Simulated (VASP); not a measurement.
Runs of VASP 6.6.1 on Cu5C2. The cell holds a slab with vacuum, 7 atoms: a = 2.556 Å, b = 2.556 Å, c = 24.448 Å, α = 90.00°, β = 90.00°, γ = 120.00°. The cell was built by a generator and needn't be a form met in nature.

```tsv
level	potentials or basis	gap on the mesh (eV)	largest force (eV/Å)
PBE+D3(BJ)	VASP PAW PBE potentials, release 64 (Cu, C)	none	(b)
PBE	VASP PAW PBE potentials, release 64 (Cu, C)	none	0.12
PBE+D4	VASP PAW PBE potentials, release 64 (Cu, C)	none	(a)
LDA	VASP PAW LDA potentials, release 64 (Cu, C)	none	0.49
PBE+TS	VASP PAW PBE potentials, release 64 (Cu, C)	none	0.25
```

Alike in all rows: task single point; no spin polarisation; cell as given; k mesh 12 × 12 × 1; cutoff (eV) 520; smearing fermi-dirac 0.05 eV.

Question: Estimate the missing entries.

Answer: (a) 0.17; (b) 0.19.

Caveats: atom-pairwise D2, TS and ULG terms overbind metals (some runs).

A gap of «none» marks a metal or a gap under the smearing width.

Time and hardware: 5 timed runs behind this (inputs of 7 atoms) took 1.7 to 2 min of wall time each (median 1.9 min), on one MPI rank of Intel Xeon 6975P-C (Granite Rapids). The hosts were shared, so the times are rough.
